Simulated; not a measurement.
# Ag-Os-Os-Ag stack of (111) layers: electron–phonon coupling and resistivity, part 2 of 4

Wanted: the electron–phonon coupling λ, α²F(ω) and the phonon-limited resistivity of Ag-Os-Os-Ag stack of (111) layers, on meshes from cheap to dear.

DFT PBE, scalar-relativistic, plane waves, PAW; PAW set soft_1.

So far: Set-up; Rough relaxation; Relaxing cell and atoms.

## Step 4: Relaxing tightly for phonons

Phonons are second derivatives about the minimum, so the remaining forces must be small: the thresholds are tightened.

File input.yaml:

```yaml
crystal:
  lattice:
    - [2.771696802, 0.0, 0.0]
    - [-1.385848401, 2.4003598421, 0.0]
    - [0.0, 0.0, 37.0736010072]
  atoms:
    - { symbol: Ag, position: [0.0, 0.0, 0.1433715533] }
    - { symbol: Os, position: [0.3333333333, 0.6666666667, 0.2106589927] }
    - { symbol: Os, position: [0.6666666667, 0.3333333333, 0.2650649597] }
    - { symbol: Ag, position: [0.0, 0.0, 0.3323523991] }
  periodic: [true, true, false]
kpoints:
  mp_grid: { grid: [12, 12, 1] }
hamiltonian:
  xc: pbe
  pseudopotentials: { kind: paw, paw: { folder: soft_1 } }
scf:
  occupations: { method: methfessel_paxton, width: 0.2 }
output:
  forces: true
  stress: true
  eigenvalues: true
relax:
  adjacent_minimum: "off"
  f_tol: 0.001
  max_steps: 60
  cell: { stress_2d_tol: 0.002 }
```

Run with:

```console
> dft run input.yaml --threads 4 --pin off --max-ram 12288MiB --backend cpu --events-out ev --progress --plain --runs-dir out
```

Numbers of over 12 decimals in the logs are rounded to 6 here.

What it wrote:

```text
[the first part of the log is left out]
  E_vpaw       = -1500.439330  (= ΣTr[D̂ρ^β])
  E_aug_tail   = 0.001688  (compensation charges beyond the density's cutoff)
  E_ewald      = 195934.703297
  E_smearing   = 0.000485  (= −TS)
  E_closure    = 0.000000  (closes the sum)
  Σ components = -37951.178333   (vs F -37951.178333, Δ=0.00e0)
--- Forces (eV/Å), atoms counted from 1 ---
  atom   1  Ag     0.00000000     0.00000000    -0.00008383
  atom   2  Os     0.00000000     0.00000000     0.00028475
[...]
0.000000      -0.000000      -0.000000
  P = ½ c Tr σ = -0.0004 N/m
--- Band table (eV; the first three rows and the last of 19) ---
[...]
--- Relaxed structure (3 steps of the walk, 2 accepted, 1 SCFs on fresh bases) ---
[...]
cell:  # Å, volume = 246.6399 Å³
    - [2.771622, 0.0, 0]
    - [-1.385811, 2.400295, 0]
    - [0, 0, 37.0736010072]
  atoms:
    - { symbol: Ag, position: [0, 0, 0.143378] }
    - { symbol: Os, position: [0.333333, 0.666667, 0.210662] }
    - { symbol: Os, position: [0.666667, 0.333333, 0.265062] }
    - { symbol: Ag, position: [0, 0, 0.332346] }
```

It took 23 s on 4 threads of Arm Neoverse V1, shared host; peak memory 0.69 GiB; 83 s of CPU time.

Little changed from the start: no atom moved by 0.005 Å and no cell edge by 0.1 %.

## Step 5: Phonons by linear response: q 2×2×1, k 6×6×1

Before any scattering is computed, the phonons show whether the structure is a minimum.

File input.yaml:

```yaml
crystal:
  lattice:
    - [2.7716215145, 0.0, 0.0]
    - [-1.3858107572, 2.4002946412, 0.0]
    - [0.0, 0.0, 37.0736010072]
  atoms:
    - { symbol: Ag, position: [0.0, 0.0, 0.1433783568] }
    - { symbol: Os, position: [0.3333333333, 0.6666666667, 0.2106618136] }
    - { symbol: Os, position: [0.6666666667, 0.3333333333, 0.2650621388] }
    - { symbol: Ag, position: [0.0, 0.0, 0.3323455956] }
  periodic: [true, true, false]
kpoints:
  mp_grid: { grid: [6, 6, 1] }
hamiltonian:
  xc: pbe
  pseudopotentials: { kind: paw, paw: { folder: soft_1 } }
scf:
  occupations: { method: methfessel_paxton, width: 0.2 }
output:
  eigenvalues: true
phonons:
  method: dfpt
  qmesh: [2, 2, 1]
  temperatures: { t_max: 1000, t_step: 50 }
  qpath:
    path:
      - [0.0, 0.0, 0.0]
      - [0.5, 0.0, 0.0]
      - [0.33333333, 0.33333333, 0.0]
      - [0.0, 0.0, 0.0]
    npoints: 10
```

What it wrote:

```text
Warning: crystal.symmetry: narrowed to the stabiliser of the run's FFT grids — unitary ops 12 → 6. A phonons.method: dfpt run fills in the rows of the dynamical matrix that it does not solve by its symmetry operations, which is exact only for operations that map its FFT grids onto themselves: filled in by any other, the frequencies could depend on the order in which like atoms are typed, or, by more than the grids' own error, on where the crystal sits among the grids' points. Excluded: 6 operations. The run can therefore solve more perturbations, solve them on more k-points, or both, and cost more. [rest of the remark cut]
[...]
Crystal: 4 atoms, lattice volume = 246.640 Å³
Basis set: ecut = 420 eV, 4851 PW (Γ), exchange–correlation on 40×40×500 points (8 copies of the dense FFT grid, shifted against one another)
Bands: 42, of which v1, the nominal top of the filled ones, is band 35 counted from 1 (34 counted from 0)
Symmetry: 12 space group operations
k-points: 7 of 36 (irreducible under 6 space group operations, time reversal used)
[...]
SCF iter   1: F=—  HF=-37953.428691 eV  |F-HF|=—  |Δ(HF+E_count)|=         —  Δρ=4.56e-2  dr2=2.90e1  ethr=3.10e-3  ⟨swp⟩=15.1  Hψ=2171  notcnv=0
[...]
SCF iter  15: F=-37951.015422 eV  HF=-37951.015422 eV  |F-HF|=2.91e-11  |Δ(HF+E_count)|=  3.64e-10  S|Δr|=    0.00e0  Δρ=2.42e-8  dr2=1.29e-12  ethr=1.00e-12  ⟨swp⟩=21.4  Hψ=2782  notcnv=0
SCF 1 converged in 15 iterations: F = -37951.015422 eV  dr2 = 1.29e-12
[...]
phonons: the bands overlap, so this run is a metal and interpolates without the dipole-dipole term. If the crystal is really an insulator or semiconductor, its LO-TO splitting is missing
NSCF: frozen V_eff on 7 k-points
WARN: eigensolver did not converge (k=0): 1 band(s) unlocked after 2 eigensolves, warm-restarted (20 sweeps on the last) at ethr=2.39e-12 eV (storage-precision floor; scheduled 1.00e-12 eV) (lowest unlocked band 41, counted from 0; max residual 1.00e-4 eV among the unlocked bands, 1.00e-4 eV over every band; other slots of this pass that fall short are told together in one closing line; warning suppressed until the next SCF loop or pass starts)
WARN: eigensolver did not converge in 4 slots of this pass, the one above among them; of largest residual over every band (k=0): 1 band(s) unlocked (lowest unlocked band 41, counted from 0; max residual 1.00e-4 eV among the unlocked bands, 1.00e-4 eV over every band); of lowest unlocked band (k=0): band 41
[...]
DFPT response loops at q = (0, 0, 0) (fractional): preconditioner auto → none (partly filled bands, converged f_vac=0.709); β = 0.50; Broyden in place of MSR1
[...]
SCF converged after 15 iterations
Stability not checked: this state was not tested for a lower state beside it, because cold or Methfessel-Paxton smearing, or corrected tetrahedra, fill the levels in a way that the test cannot read (fill_not_monotonic; see scf.lower_state_search)
Free energy (F): -37951.015422 eV
[...]
Internal energy: -37951.002727 eV  (E = F + TS)
E sigma→0 (E₀):  -37951.012248 eV
Entropy (-TS):   -0.012695 eV (-3.174 meV/atom)
Fermi energy:    -4.721669 eV
[...]
--- Band table (eV; the first three rows and the last of 7) ---
  k-point 0: bands = [... 31 lower, -7.6224, -7.3753, -7.3753, -6.8893, -5.7948, -4.9200, -4.9200, -4.6651, ... 3 higher]
  k-point 1: bands = [... 31 lower, -7.6481, -7.1129, -7.0490, -6.6915, -5.8548, -4.9455, -4.8401, -4.0092, ... 3 higher]
  k-point 2: bands = [... 31 lower, -7.2032, -7.0307, -6.0319, -5.3485, -4.6384, -3.5900, -3.4966, -2.9320, ... 3 higher]
  k-point 6: bands = [... 31 lower, -7.1690, -6.7398, -4.5180, -3.7821, -3.7821, 0.0710, 0.0710, 0.8771, ... 3 higher]
--- Phonons (Γ-DFPT): 8 representative perturbations + reference (Σ response iterations 41) ---
  ASR residual: 1.455e-4 → 0.000e0 eV/Å²; symmetrization residual: 7.223e-5 eV/Å²
  The last average, over the group as it would stand without the narrowing to the FFT grids, took up to 3.529e-5 eV/Å² of the zone centre's force constants
  ASR residual per site (eV/Å²): 1.38e-4 9.64e-5 6.08e-5 1.46e-4
  Γ frequencies (cm⁻¹): 0.00 0.00 0.00 35.55 35.55 45.61 45.61 90.94 113.24 113.51 113.51 203.97
--- Phonons (arbitrary-q DFPT): 2 irreducible q on the 2×2×1 mesh ---
  q = [0.0000, 0.0000, 0.0000] (star 1, of the zone-centre solve; hermiticity 8.98e-6, symmetrization 2.71e-11, taken by the last average 2.19e-6): 0.00 0.00 0.00 35.55 35.55 45.61 45.61 90.94 113.24 113.51 113.51 203.97
  q = [0.0000, -0.5000, 0.0000] (star 3, 12 solved perturbations on 13 of 36 k-point pairs; hermiticity 6.38e-6, symmetrization 6.37e-6, taken by the last average 2.18e-6): -79.00 -51.49 36.73 64.33 73.82 77.08 113.96 115.46 156.55 159.69 203.29 203.70
  sum rule: each row above includes the acoustic sum rule's correction from the zone centre's row sums; it moved no ω² by more than (0.61 cm⁻¹)²
  mesh force constants: q→R imaginary residual 9.15e-18; ASR residual 1.455e-4 → 0.000e0 eV/Å²; symmetrization residual 3.997e-15 eV/Å²
  interpolated dispersion: 31 rows × 12 modes
  density of states and harmonic sums: on the 26×26×1 q-mesh, interpolated from the force constants of a 2×2×1 supercell (no non-analytic term)
  largest difference from the sums on the solved wave vectors: F 1.06e-1 eV, S 1.43e-4 and C_V 3.69e-5 eV/K
  zero-point energy: 0.070197 eV/cell   skipped modes (ω ≤ 0): 126, of them read as no rigid motion or as one in doubt: 123 (1.820e0 modes/cell left out, lowest -79.00 cm⁻¹)   left out of the sums: 1.52e-1 of the cell's modes: C_V's classical limit lies that fraction below 3 k_B per atom; for a crystal, a wire or a layer, F and S can be off by more, and a phonons.interpolated_qmesh denser along its periods is the remedy for the sampling
```

Elapsed: 2.4 min, on 4 threads; peak memory 1.1 GiB; 8.1 min of CPU time.

In the SCF lines HF is the Harris–Foulkes energy and dr2 the Hartree energy of the density residual, in eV; the loop may stop once dr2 is under the threshold and the program's other checks hold. Hψ counts applications of the Hamiltonian.

Numbers from this step:

```
share of imaginary modes in the plain interpolation between solved wavevectors : 0.1542
highest frequency, solved or plainly interpolated                              : 204 cm⁻¹
```

Solved on the 2×2×1 mesh alone; all other wavevectors are interpolated. The phonon branches at the labelled points (cm⁻¹):

```csv
point,branch 1,branch 2,branch 3,branch 4,branch 9,branch 10,branch 11,branch 12
Γ,0,0,0,36,113,114,114,204
halfway,-54,21,50,78,125,145,147,190
M,-79,-52,37,64,157,160,203,204
halfway,-71,-50,18,53,156,162,196,196
K,-53,-53,-31,22,174,174,177,177
halfway,-53,-27,48,76,129,155,158,186
Γ,0,0,0,36,113,114,114,204
```

Lowest modes at the softest wavevector of the mesh. The modes at q = (0.500, 0.000, 0.000) (shares of kinetic energy by element, %) (negative means imaginary):

```csv
mode,frequency (cm⁻¹),Ag %,Os %
1,-79.0,4,96
2,-51.5,1,99
3,36.7,4,96
4,64.3,5,95
5,73.8,99,1
6,77.1,93,7
```

Displacements in mode 1 (-79.0 cm⁻¹), the largest set to 1, in the home cell:
```
Ag1 -0.01 -0.01 -0.35
Os2 -1.00 -0.58 -0.46
Os3 -1.00 -0.58 -0.46
Ag4  0.01  0.01  0.35
```

Displacements in mode 2 (-51.5 cm⁻¹), the largest set to 1, in the home cell:
```
Ag1 -0.02 -0.01  0.18
Os2  1.00  0.58 -0.25
Os3 -1.00 -0.58  0.25
Ag4 -0.02 -0.01  0.18
```

Among the solved wavevectors the lowest mode, translations apart, is -79 cm⁻¹, imaginary.

## Step 6: Phonons: q 3×3×1, k 9×9×1

An imaginary mode on so few k-points may come from the sampling, so the phonons are repeated with another q and k mesh.

Changes to input.yaml since step 5:

```diff
@@ -12,3 +12,3 @@
 kpoints:
-  mp_grid: { grid: [6, 6, 1] }
+  mp_grid: { grid: [9, 9, 1] }
 hamiltonian:
@@ -22,3 +22,3 @@
   method: dfpt
-  qmesh: [2, 2, 1]
+  qmesh: [3, 3, 1]
   temperatures: { t_max: 1000, t_step: 50 }
```

What it wrote:

```text
[...]
Crystal: 4 atoms, lattice volume = 246.640 Å³
Basis set: ecut = 420 eV, 4851 PW (Γ), exchange–correlation on 40×40×500 points (8 copies of the dense FFT grid, shifted against one another)
Bands: 42, of which v1, the nominal top of the filled ones, is band 35 counted from 1 (34 counted from 0)
Symmetry: 12 space group operations
k-points: 12 of 81 (irreducible under 6 space group operations, time reversal used)
[...]
SCF iter   1: F=—  HF=-37953.444814 eV  |F-HF|=—  |Δ(HF+E_count)|=         —  Δρ=4.41e-2  dr2=2.86e1  ethr=3.10e-3  ⟨swp⟩=16.1  Hψ=3917  notcnv=0
[...]
SCF iter  14: F=-37951.144759 eV  HF=-37951.144759 eV  |F-HF|=5.09e-11  |Δ(HF+E_count)|=  2.33e-10  S|Δr|=    0.00e0  Δρ=4.95e-8  dr2=4.20e-12  ethr=1.00e-12  ⟨swp⟩=21.5  Hψ=5053  notcnv=0
SCF 1 converged in 14 iterations: F = -37951.144759 eV  dr2 = 4.20e-12
[...]
SCF converged after 14 iterations
[...]
Free energy (F): -37951.144759 eV
[...]
Internal energy: -37951.143687 eV  (E = F + TS)
E sigma→0 (E₀):  -37951.144491 eV
Entropy (-TS):   -0.001071 eV (-0.268 meV/atom)
Fermi energy:    -4.625034 eV
[...]
--- Band table (eV; the first three rows and the last of 12) ---
  k-point 0: bands = [... 31 lower, -7.4754, -7.2169, -7.2169, -6.7402, -5.5828, -4.7992, -4.7992, -4.4632, ... 3 higher]
  k-point 1: bands = [... 31 lower, -7.4006, -7.2122, -6.9558, -6.8065, -5.4910, -4.8661, -4.8645, -4.3703, ... 3 higher]
  k-point 2: bands = [... 31 lower, -7.5033, -6.8462, -6.7529, -5.9718, -5.8748, -4.5820, -4.2718, -3.1248, ... 3 higher]
  k-point 11: bands = [... 31 lower, -6.9888, -6.5478, -4.3795, -3.6299, -3.6299, 0.3137, 0.3137, 1.1499, ... 3 higher]
[...]
ASR residual: 5.282e-5 → 0.000e0 eV/Å²; symmetrization residual: 2.484e-5 eV/Å²
[...]
ASR residual per site (eV/Å²): 4.60e-5 8.79e-6 3.28e-5 5.28e-5
[...]
--- Phonons (arbitrary-q DFPT): 3 irreducible q on the 3×3×1 mesh ---
[...]
q = [0.3333, 0.3333, 0.0000] (star 2, 8 solved perturbations in 256 linear systems a pass and spin channel, the states on 45 of 81 k-point pairs; hermiticity 2.97e-6, symmetrization 4.76e-7, taken by the last average 1.10e-6): 73.69 81.35 88.64 126.28 126.28 138.43 169.70 169.70 171.64 171.64 176.15 176.15
[...]
interpolated dispersion: 31 rows × 12 modes
[...]
zero-point energy: 0.093809 eV/cell   skipped modes (ω ≤ 0): 3   left out of the sums: 3.43e-4 of the cell's modes: C_V's classical limit lies that fraction below 3 k_B per atom; for a crystal, a wire or a layer, F and S can be off by more, and a phonons.interpolated_qmesh denser along its periods is the remedy for the sampling
```

Wall time 7.3 min (4 threads); peak memory 1.5 GiB.

This step gave:

```yaml
zero_point_energy: 0.09381 eV/cell
share_of_imaginary_modes_in_the_plain_interpolation_between_solved_wavevectors: 0
highest_frequency_solved_or_plainly_interpolated: 222.7 cm⁻¹
```

Solved on the 3×3×1 mesh alone; all other wavevectors are interpolated. Phonon branches along the path, in cm⁻¹:

```csv
point,branch 1,branch 2,branch 3,branch 4,branch 9,branch 10,branch 11,branch 12
Γ,0,0,0,35,121,126,126,222
halfway,57,64,82,84,146,148,166,220
M,73,80,98,107,192,194,207,207
halfway,76,80,104,117,182,186,197,198
K,74,81,89,126,172,172,176,176
halfway,67,80,80,97,154,158,170,216
Γ,0,0,0,35,121,126,126,222
```

Among the solved wavevectors the lowest mode, translations apart, is 35.4 cm⁻¹, so these are real on this k mesh. This mesh lacks the wavevector at which the coarser one was unstable.

(Continued in part 3 of 4.)

[Logs are printed without paths, hosts, clocks, repeated set-up lines and the standing remarks that a program may print on its own settings, such as how far it seeks lower states.]

[Hosts, paths, dates, database ids (printed as entryN), source tags and the programs' standing remarks are cut or masked in the printed files.]
